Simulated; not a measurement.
All cells: G0W0@PBE, full frequency by contour deformation, hard PAW set made for 700 eV, band sums completed; response cutoff 200 eV, empty bands to 110 eV before completion, primitive cells on a 4×4×4 mesh, no spin-orbit coupling. Band edges are those of the mesh. The build that completes the sums treats q → 0 its own way. The mesh is coarse, the sums aren't at the basis limit and many cells are compressed or hypothetical, so the values aren't those of the ambient crystals.

Task: Which cell has the electronic dielectric constant on this mesh equal to 5.5?
A. NaI (Fm-3m), 2 atoms, 21.5 Å³ an atom
B. CaS (Fm-3m), 2 atoms, 20.7 Å³ an atom
C. KBr (Fm-3m), 2 atoms, 34.6 Å³ an atom

Result: B. The others: NaI 4.5, KBr 2.4.

This ran on a trial build of the method. Model cells at fixed atoms, which needn't be the relaxed known crystals. Coarse meshes can put the dielectric constant off by a tenth and more.
